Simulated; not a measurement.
Method: DFT PBE, scalar-relativistic, plane waves, PAW. All cells share a 420 eV cutoff and Γ-centred k meshes spaced at most about 0.3 Å⁻¹ (about 0.25 or finer for metals, 2π included). No spin polarisation.

Each guess is relaxed in cell and atoms at zero pressure, on a coarse mesh first where it starts far from rest and then on a converged one. The steps can't lower the symmetry of the start, but it can rise. Energies are static (0 K, no zero-point motion).

Two unrelaxed guesses for Sn2Sb2Te:

A.

```xyz
5
Lattice="4.3432 0.0000 0.0000 -2.1716 3.7614 0.0000 0.0000 0.0000 7.4775" Properties=species:S:1:pos:R:3 pbc="T T T"
Sn    0.0000    2.5076    4.6510
Sn    2.1716    1.2538    2.8265
Sb    0.0000    2.5076    2.0631
Sb    2.1716    1.2538    5.4145
Te    0.0000    0.0000    0.0000
```

B.

```xyz
5
Lattice="5.8206 0.0000 0.0000 -2.9103 5.0408 0.0000 0.0000 0.0000 5.2633" Properties=species:S:1:pos:R:3 pbc="T T T"
Sn    0.0000    3.3605    2.6317
Sn    2.9103    1.6802    2.6317
Sb    0.0000    3.3605    0.0000
Sb    2.9103    1.6802    0.0000
Te    0.0000    0.0000    2.6317
```

Question: Which guess leads to the lower structure, and by how much?

Answer: A ends lower, by 38 meV/atom. A: P-3m1 at 24.4 Å³/atom → P-3m1 at 30.8 Å³/atom; B: P6/mmm at 30.9 Å³/atom → P6/mmm at 32.6 Å³/atom. Counting Sb or Te atoms around Sn (for each partner element, those within 1.25 times its shortest distance or 1.15 times the sum of covalent radii, where it is the nearest in units of that sum or under 1.3; a plus sign parts groups by distance over the sum of covalent radii), the end of A has Sn 3+1 and the end of B has Sn 5. End of A. Conventional cell: a = 4.337 Å, c = 9.469 Å. Sn is surrounded by 3 Sb at 3.05 Å, 3 Sn at 3.21 Å and 1 Sb at 3.75 Å; Sb is surrounded by 3 Sn at 3.05 Å and 3 Te at 3.20 Å; Te has 6 Sb at 3.20 Å. End of B. Conventional cell: a = 5.501 Å, c = 6.221 Å. Sn has 2 Sb at 3.11 Å, 3 Sn at 3.18 Å and 3 Te at 3.18 Å; Sb is surrounded by 2 Sn at 3.11 Å and 3 Sb at 3.18 Å; Te is surrounded by 6 Sn at 3.18 Å.

Ends held by symmetry can be saddle points. Neither end is the lowest form computed: that has space group Fmm2 (No. 42) and lies 25 meV/atom below the better end. Even the lowest of the cells shown lies +0.06 eV/atom against the elements. Spin–orbit coupling, which can matter for Sb and Te, is left out. Some candidate types were left out of the draw beforehand, so a known form may be missing.
